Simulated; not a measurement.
LaP in the zincblende structure

Level of theory: DFT, r²SCAN, scalar-relativistic, no spin polarisation; plane waves to 500 eV with PAW datasets, 6×6×6 k-mesh, Gaussian smearing of 0.05 eV. The datasets are the program's generated set soft_2.

```
La P
1.0
     0.00000    3.31640    3.31640
     3.31640    0.00000    3.31640
     3.31640    3.31640    0.00000
La P
1 1
Direct
  0.00000 0.00000 0.00000
  0.25000 0.25000 0.25000
```

This is a trial structure; measured cells of the compound in the Crystallography Open Database are in space group Fm-3m (rock salt).

The cell above was scaled in volume, its shape and atoms being fixed by the lattice's symmetry. Energies are counted from the cell above.

| V (Å³/atom) | ΔE (meV/atom) | P (GPa) | gap on the mesh (eV) |
| --- | --- | --- | --- |
| 35.02 | 9.4 | 2.1 | 1.74 |
| 35.75 | 2.3 | 1.0 | 1.75 |
| 36.48 | 0.0 | 0.0 | 1.77 |
| 37.20 | 2.1 | -0.9 | 1.78 |
| 37.93 | 8.3 | -1.8 | 1.79 |
| 39.03 | 24.3 | -2.9 | 1.80 |

Task: What do the points give for the equilibrium volume, the bulk modulus and its pressure derivative (third-order Birch–Murnaghan)?

Result: V0 = 36.48 Å³/atom, B0 = 48 GPa, B0′ = 3.6.

B0·V0 = 48.4 GPa × 36.48 Å³ = 11.01 eV/atom sets the scale: near the minimum ΔE ≈ ½ B0 V0 x², with x = V/V0 − 1, and a pressure of 0.5 GPa squeezes the volume by about 1 %. At the ends of the curve: x = −4.0 % predicts 8.8 meV/atom and the run gives 9.4; x = +7.0 % predicts 27.0 meV/atom and the run gives 24.3. The lopsidedness is anharmonic: atoms resist being pushed together more than being pulled apart.

Kohn–Sham gaps of semilocal functionals lie under measured ones, often by a third or more. These numbers lack spin–orbit coupling.

Run times: 6 of the runs behind this (r2SCAN single point; inputs of 2 atoms) took 2.6 to 17 s of wall time each (median 2.7 s), on 2 threads of Arm Neoverse V2. Launch command: `dft run input.yaml --threads 2 --pin off --max-ram 2662MiB --backend cpu --events-out ev --progress --plain --runs-dir out`. The hosts were shared, and the program was a development build.
